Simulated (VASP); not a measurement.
# TiN in VASP: relaxation of the atoms with LDA

Aim: the relaxation of the atoms of TiN with LDA.

Everything below comes from runs of VASP 6.6.1. Logs are shortened: lines on timing, memory, paths and dates and some standing lists are left out, and cuts for length are marked.

## Step 1: The structure

The cell holds a slab with vacuum, 8 atoms: a = 2.953 Å, b = 2.953 Å, c = 26.113 Å, α = 90.00°, β = 90.00°, γ = 90.00°.

The cell was built by a generator and needn't be a form met in nature.

## Step 2: Relaxation of the atoms, LDA

The input, INCAR:

```
ALGO = Normal ; DIPOL = 0.5 0.5 0.500
EDIFF = 1E-6 ; EDIFFG = -0.02
ENCUT = 520 ; GGA = CA
IBRION = 2 ; IDIPOL = 3
ISIF = 2 ; ISMEAR = 1
KPAR = 2 ; LASPH = True
LCHARG = False ; LDIPOL = True
LREAL = False ; LWAVE = False
NELM = 120 ; NSW = 90
PREC = Accurate ; SIGMA = 0.1
```

The input, KPOINTS:

```
k-points
0
Gamma
  11 11 1
```

The input, POSCAR:

```
TiN
1.0
    2.9525243200      0.0000000000      0.0000000000
    0.0000000000      2.9525243200      0.0000000000
    0.0000000000      0.0000000000     26.1128822100
Ti N
4 4
Selective dynamics
Direct
    0.0000000000      0.0000000000      0.3800735600  F F F
    0.5000000000      0.5000000000      0.4600245200  T T T
    0.0000000000      0.0000000000      0.5399754800  T T T
    0.5000000000      0.5000000000      0.6199264400  T T T
    0.5000000000      0.5000000000      0.3800735600  F F F
    0.0000000000      0.0000000000      0.4600245200  T T T
    0.5000000000      0.5000000000      0.5399754800  T T T
    0.0000000000      0.0000000000      0.6199264400  T T T
```

Potentials or basis: VASP PAW LDA potentials, release 64 (Ti_sv, N).

Launch:

```
$ cat potpaw_LDA.64/Ti_sv/POTCAR potpaw_LDA.64/N/POTCAR > POTCAR
$ mpirun -np 2 vasp_std > vasp.out
```

OUTCAR:

```text
EDIFF = 1E-6
   EDIFFG = -0.02
   ENCUT = 520
   GGA = CA
   IBRION = 2
   ISIF = 2
   ISMEAR = 1
   LASPH = True
   LREAL = False
   NELM = 120
   NSW = 90
   PREC = Accurate

 ion  position               nearest neighbor table
   1  0.000  0.000  0.380-   5 2.09   5 2.09   5 2.09   5 2.09   6 2.09
   2  0.500  0.500  0.460-   6 2.09   6 2.09   6 2.09   6 2.09   5 2.09   7 2.09
   3  0.000  0.000  0.540-   7 2.09   7 2.09   7 2.09   7 2.09   8 2.09   6 2.09
   4  0.500  0.500  0.620-   8 2.09   8 2.09   8 2.09   8 2.09   7 2.09
   5  0.500  0.500  0.380-   1 2.09   1 2.09   1 2.09   1 2.09   2 2.09
   6  0.000  0.000  0.460-   2 2.09   2 2.09   2 2.09   2 2.09   1 2.09   3 2.09
   7  0.500  0.500  0.540-   3 2.09   3 2.09   3 2.09   3 2.09   4 2.09   2 2.09
   8  0.000  0.000  0.620-   4 2.09   4 2.09   4 2.09   4 2.09   3 2.09

  LATTYP: Found a simple tetragonal cell.
 ALAT       =     2.9525243200
 C/A-ratio  =     8.8442564327

  Lattice vectors:

 A1 = (   2.9525243200,   0.0000000000,   0.0000000000)
 A2 = (   0.0000000000,   2.9525243200,   0.0000000000)
 A3 = (   0.0000000000,   0.0000000000,  26.1128822100)

Analysis of symmetry for initial positions (statically):
=====================================================================
 Subroutine PRICEL returns:
 Original cell was already a primitive cell.

 Routine SETGRP: Setting up the symmetry group for a
 simple tetragonal supercell.

 Subroutine GETGRP returns: Found 16 space group operations
 (whereof  8 operations were pure point group operations)
 out of a pool of 16 trial point group operations.

The static configuration has the point symmetry C_4v.
 The point group associated with its full space group is D_4h.

Analysis of symmetry for dynamics (positions and initial velocities):
=====================================================================
 Subroutine PRICEL returns:
 Original cell was already a primitive cell.

 Routine SETGRP: Setting up the symmetry group for a
 simple tetragonal supercell.

 Subroutine GETGRP returns: Found 16 space group operations
 (whereof  8 operations were pure point group operations)
 out of a pool of 16 trial point group operations.

The dynamic configuration has the point symmetry C_4v.
 The point group associated with its full space group is D_4h.

Analysis of constrained symmetry for selective dynamics:
[... 164 lines left out ...]
  ---------------------------------------------------
  ext. energy  EPLUGINS =         0.00000000
  ---------------------------------------------------
  free energy    TOTEN  =       -84.46076138 eV

  energy without entropy =      -84.46001727  energy(sigma->0) =      -84.46051334

------------------------ aborting loop because EDIFF is reached ----------------------------------------

 vacuum level on the upper side and lower side of the slab       (xc-potential included)        -0.174        -0.174

  FORCE on cell =-STRESS in cart. coord.  units (eV):
  Direction    XX          YY          ZZ          XY          YZ          ZX
  --------------------------------------------------------------------------------------
  -------------------------------------------------------------------------------------
  Total       -5.5428102     -5.5428102     -2.6767691      0.0000000      0.0000000      0.0000000
  in kB      -39.0120535    -39.0120535    -18.8399487      0.0000000      0.0000000      0.0000000
  external PRESSURE =     -32.2880186 kB  Pullay stress =       0.0000000 kB
[... 23 lines left out ...]
  FREE ENERGIE OF THE ION-ELECTRON SYSTEM (eV)
  ---------------------------------------------------
  free  energy   TOTEN  =       -84.4607613808 eV

  energy  without entropy=      -84.4600172700  energy(sigma->0) =      -84.46051334

 dipolmoment           0.000000      0.000000     -0.030995 electrons x Angstroem

--------------------------------------- Ionic step        2  -------------------------------------------

 number of electron      67.9999994 magnetization

------------------------ aborting loop because EDIFF is reached ----------------------------------------
[... 73 lines left out ...]
  FREE ENERGIE OF THE ION-ELECTRON SYSTEM (eV)
  ---------------------------------------------------
  free  energy   TOTEN  =       -84.6262252155 eV

  energy  without entropy=      -84.6291329430  energy(sigma->0) =      -84.62719446

[... ionic steps 4 to 12 ...]

--------------------------------------- Ionic step       13  -------------------------------------------

 number of electron      67.9999996 magnetization

------------------------ aborting loop because EDIFF is reached ----------------------------------------
[... 79 lines left out ...]
--------------------------------------- Ionic step       15  -------------------------------------------

 number of electron      67.9999996 magnetization

 dipolmoment           0.000000      0.000000      0.023467 electrons x Angstroem

 Free energy of the ion-electron system (eV)
  ---------------------------------------------------
  ext. energy  EPLUGINS =         0.00000000
  ---------------------------------------------------
  free energy    TOTEN  =       -84.66269454 eV

  energy without entropy =      -84.66744424  energy(sigma->0) =      -84.66427777

 E-fermi :   1.8326     XC(G=0):  -5.0740

 val. band max:        1.8308382358   @ k =   0.2727   0.0000   0.0000
 cond. band min:       1.8680169654   @ k =   0.0909   0.0909   0.0000
 fundamental gap:      0.0371787296
 Fermi energy:         1.8325576486

 k-point     1 :       0.0000    0.0000    0.0000
  band No.  band energies     occupation
      1     -55.3003      2.00000
      2     -55.2031      2.00000
      3     -55.0930      2.00000
      4     -54.9870      2.00000
      5     -32.2108      2.00000
      6     -32.1022      2.00000
[... 892 lines left out ...]
     39       3.6624     -0.00000
     40       3.8859      0.00000

------------------------ aborting loop because EDIFF is reached ----------------------------------------

 vacuum level on the upper side and lower side of the slab       (xc-potential included)         0.143        -0.337

  FORCE on cell =-STRESS in cart. coord.  units (eV):
  Direction    XX          YY          ZZ          XY          YZ          ZX
  --------------------------------------------------------------------------------------
  -------------------------------------------------------------------------------------
  Total       -4.2017391     -4.2017391     -0.1418636      0.0000000      0.0000000      0.0000000
  in kB      -29.5731705    -29.5731705     -0.9984810      0.0000000      0.0000000      0.0000000
  external PRESSURE =     -20.0482740 kB  Pullay stress =       0.0000000 kB
[... 23 lines left out ...]
  FREE ENERGIE OF THE ION-ELECTRON SYSTEM (eV)
  ---------------------------------------------------
  free  energy   TOTEN  =       -84.6626945432 eV

  energy  without entropy=      -84.6674442372  energy(sigma->0) =      -84.66427777

 reached required accuracy - stopping structural energy minimisation

 vacuum level on the upper side and lower side of the slab         4.862         4.371
```

OSZICAR:

```text
N       E                     dE             d eps       ncg     rms          rms(c)
DAV:   1     0.942521698692E+03    0.94252E+03   -0.36149E+04  1848   0.172E+03
DAV:   2     0.553889447813E+02   -0.88713E+03   -0.87030E+03  1904   0.535E+02
DAV:   3    -0.916433050306E+02   -0.14703E+03   -0.14584E+03  2680   0.198E+02
[... 199 lines left out ...]
DAV:   4    -0.846626983848E+02    0.67696E-04   -0.10751E-03  2472   0.239E-01    0.256E-02
DAV:   5    -0.846626987175E+02   -0.33273E-06   -0.16921E-04  2416   0.105E-01    0.209E-02
DAV:   6    -0.846626955221E+02    0.31954E-05   -0.77045E-05  2416   0.937E-02    0.849E-03
DAV:   7    -0.846626945774E+02    0.94471E-06   -0.30007E-05  2352   0.465E-02    0.469E-03
DAV:   8    -0.846626945432E+02    0.34184E-07   -0.72741E-06  1832   0.268E-02
  15 F= -.84662695E+02 E0= -.84664278E+02  d E =-.700126E-04
```

Run time: 9.9 min. Hardware: 2 MPI ranks of Intel Xeon 6975P-C (Granite Rapids), shared host; peak memory 0.34 GiB.

What came out:

| Quantity | Value |
| --- | --- |
| Free energy | -84.6627 eV |
| Energy gained by relaxing | 25.2 meV/atom |
| Ionic steps | 15 |
| Band gap on the k mesh | none (metal or under the smearing width) |

Step by step:
```tsv
step	energy change (eV)	largest force (eV/Å)	pressure (GPa)
1	0.0000	1.8284	-3.23
2	-0.1652	1.9257	-2.85
3	-0.1655	1.9228	-2.83
4	-0.1834	1.8617	-2.86
5	-0.1852	1.8201	-2.86
6	-0.1885	1.8031	-2.79
7	-0.1932	1.7606	-2.60
8	-0.1956	1.7366	-2.51
9	-0.1985	1.6780	-2.28
10	-0.2006	1.6355	-2.19
11	-0.2015	1.5858	-2.08
12	-0.2015	1.5811	-2.07
13	-0.2018	1.5838	-2.05
14	-0.2019	1.5863	-2.03
15	-0.2019	1.5801	-2.00
```

Final structure:
```cif
data_structure
_symmetry_space_group_name_H-M 'P 1'
_symmetry_Int_Tables_number 1
_cell_length_a 2.9525
_cell_length_b 2.9525
_cell_length_c 26.1129
_cell_angle_alpha 90.000
_cell_angle_beta 90.000
_cell_angle_gamma 90.000
_cell_volume 227.64
loop_
_atom_site_label
_atom_site_type_symbol
_atom_site_fract_x
_atom_site_fract_y
_atom_site_fract_z
_atom_site_occupancy
Ti1 Ti 0.00000 0.00000 0.38007 1
Ti2 Ti 0.50000 0.50000 0.45957 1
Ti3 Ti 0.00000 0.00000 0.53698 1
Ti4 Ti 0.50000 0.50000 0.61358 1
N1 N 0.50000 0.50000 0.38007 1
N2 N 0.00000 0.00000 0.45621 1
N3 N 0.50000 0.50000 0.53880 1
N4 N 0.00000 0.00000 0.61963 1
```
